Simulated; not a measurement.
## CuAuCl5: input and output

input.yaml

```yaml
crystal:
  lattice:
    - [6.960188, 0.0, 0.0]
    - [0.040421, 6.259769, 0.0]
    - [-0.710603, -1.404686, 4.386754]
  atoms:
    - { symbol: Au, position: [0.0, 0.0, 0.0] }
    - { symbol: Cl, position: [0.1389, 0.2717, 0.8031] }
    - { symbol: Cl, position: [0.8611, 0.7283, 0.1969] }
    - { symbol: Cl, position: [0.5, 0.5, 0.5] }
    - { symbol: Cl, position: [0.686, 0.1416, 0.8871] }
    - { symbol: Cl, position: [0.314, 0.8584, 0.1129] }
    - { symbol: Cu, position: [0.5, 0.5, 0.0] }
kpoints:
  mp_grid: { grid: [3, 3, 4], shift: [0.0, 0.5, 0.0] }
magnetization:
  noncollinear: true
  spin_orbit: true
scf:
  occupations: { method: fermi_dirac }
  lower_state_search: "off"
  max_iter: 200
hamiltonian:
  pseudopotentials: { kind: paw_fr }
  xc: pbe
basis:
  ecutwfc: 420
  fft_grid_basis: typed
output:
  forces: true
  stress: true
  eigenvalues: true
  bader: true
  populations: true
  elf: true
  write_potential: true
  volumetric_format: npy
  dos:
    e_range: [-12, 8]
    de: 0.05
    projected: { site_lists: { Au: [Au], Cl: [Cl], Cu: [Cu] } }
    method: { smearing: { sigma: 0.1, scheme: gaussian } }
checkpoint:
  read: saved_state
```

The saved state is an earlier solution for the same cell, perhaps on another mesh. The state carries no moments; the state need not be the lowest.

Excerpt of what it printed:

```
SCF iter   1: F=—  Δρ=5.80e-3  dr2=5.23e-3  dr2_m=0.00e0 (ungated)  |M|=0.00e0 ∫|m|=0.00e0 μB
SCF iter   2: F=—  Δρ=4.05e-3  dr2=3.23e-3  dr2_m=0.00e0 (ungated)  |M|=0.00e0 ∫|m|=0.00e0 μB
SCF iter   3: F=—  Δρ=3.76e-3  dr2=1.38e-2  dr2_m=0.00e0 (ungated)  |M|=0.00e0 ∫|m|=0.00e0 μB  recentre
SCF iter   4: F=—  Δρ=2.95e-3  dr2=1.25e-3  dr2_m=0.00e0 (ungated)  |M|=0.00e0 ∫|m|=0.00e0 μB
SCF iter   5: F=—  Δρ=1.04e-3  dr2=1.42e-4  dr2_m=0.00e0 (ungated)  |M|=0.00e0 ∫|m|=0.00e0 μB
SCF iter   6: F=—  Δρ=1.11e-4  dr2=1.28e-5  dr2_m=0.00e0 (ungated)  |M|=0.00e0 ∫|m|=0.00e0 μB  defer=2
SCF iter   7: F=—  Δρ=3.78e-5  dr2=1.98e-6  dr2_m=0.00e0 (ungated)  |M|=0.00e0 ∫|m|=0.00e0 μB  defer=2
SCF iter   8: F=—  Δρ=2.29e-5  dr2=6.37e-7  dr2_m=0.00e0 (ungated)  |M|=0.00e0 ∫|m|=0.00e0 μB  defer=2
SCF iter   9: F=—  Δρ=7.87e-6  dr2=2.72e-7  dr2_m=0.00e0 (ungated)  |M|=0.00e0 ∫|m|=0.00e0 μB  defer=2
SCF iter  10: F=-25211.7507 eV  Δρ=2.32e-6  dr2=1.02e-8  dr2_m=0.00e0 (ungated)  |M|=0.00e0 ∫|m|=0.00e0 μB
Magnetization: |M| = 0.0000 μB,  M = (+0.0000, +0.0000, +0.0000) μB
Absolute magnetization: 0.0000 μB (∫|m|)
  site 0: m = (+0.0000, +0.0000, +0.0000) μB, |m| = 0.0000 μB  (R = 0.99 Å)
  site 1: m = (+0.0000, +0.0000, +0.0000) μB, |m| = 0.0000 μB  (R = 1.00 Å)
  site 2: m = (+0.0000, +0.0000, +0.0000) μB, |m| = 0.0000 μB  (R = 1.00 Å)
  site 3: m = (+0.0000, +0.0000, +0.0000) μB, |m| = 0.0000 μB  (R = 0.96 Å)
  site 4: m = (+0.0000, +0.0000, +0.0000) μB, |m| = 0.0000 μB  (R = 0.99 Å)
  site 5: m = (+0.0000, +0.0000, +0.0000) μB, |m| = 0.0000 μB  (R = 0.99 Å)
  site 6: m = (+0.0000, +0.0000, +0.0000) μB, |m| = 0.0000 μB  (R = 0.96 Å)
Free energy (F): -25211.7507 eV
Harris-Foulkes:  -25211.7507 eV  (|F-HF|=2.28e-9)
Internal energy: -25211.5809 eV  (E = F + TS)
E sigma→0 (E₀):  -25211.6658 eV
Entropy (-TS):   -0.1698 eV (-24.257 meV/atom)
Fermi energy:    2.3537 eV
--- Per-component energies (eV) ---
  E_band       = -1263.4851
  E_kinetic    = 1692.6181
  E_local      = -11483.6881  (includes V_loc(G=0)·N_el)
  E_nonlocal   = 600.1996
  E_hartree    = 4857.2983
  E_xc         = -843.3162
  E_vxc        = -987.4844  (∫ρ·V_xc dr)
  E_paw        = -14698.2555  (= ΣΔE_a)
  E_vpaw       = -799.7349  (= ΣTr[D̂ρ^β])
  E_aug_tail   = 0.0021  (compensation charges beyond the density's cutoff)
  E_ewald      = -5336.4393
  E_smearing   = -0.1698  (= −TS)
--- Forces (eV/Å), atoms counted from 1 ---
  atom   1  Au     0.0000     0.0000     0.0000
  atom   2  Cl    -0.1402    -0.7358     0.3520
  atom   3  Cl     0.1402     0.7358    -0.3520
  atom   4  Cl     0.0000     0.0000     0.0000
  atom   5  Cl     0.3227    -0.1794     0.0943
  atom   6  Cl    -0.3227     0.1794    -0.0943
  atom   7  Cu     0.0000     0.0000     0.0000
--- Stress (GPa, compression-positive) ---
       -4.5024      -0.1597       0.2391
       -0.1597      -4.3672       1.9805
        0.2391       1.9805      -1.7539
  P = ⅓ Tr σ = -3.5411 GPa (-35.411 kbar)
--- Löwdin populations: 7 sites ---
  site symbol       q [e]
     0     Au     18.0147
     1     Cl      7.3140
     2     Cl      7.3140
     3     Cl      7.3980
     4     Cl      7.2770
     5     Cl      7.2770
     6     Cu     18.0821
  spilling = 0.0044 (of n_electrons = 73.0000)
--- Bader charges: 7 sites ---
  site symbol  charge [e]  shift [e]  m_x [muB]  m_y [muB]  m_z [muB]
     0     Au      0.7867     0.0058     0.0000     0.0000     0.0000
     1     Cl     -0.3235     0.0014     0.0000     0.0000     0.0000
     2     Cl     -0.3235     0.0014     0.0000     0.0000     0.0000
     3     Cl     -0.4486     0.0001     0.0000     0.0000     0.0000
     4     Cl     -0.3009     0.0021     0.0000     0.0000     0.0000
     5     Cl     -0.3009     0.0021     0.0000     0.0000     0.0000
     6     Cu      0.9109     0.0010     0.0000     0.0000     0.0000
```

Origin: a known structure type with other elements, at an estimated volume, so it need not be a known compound. Caveats: started without moments under time reversal, so no moment could form; the k mesh is coarse if the cell is a metal.

Timing: the run behind this (7 atoms in its input) took 31 s (wall time) on 4 threads (processor not recorded). The program was a development build.
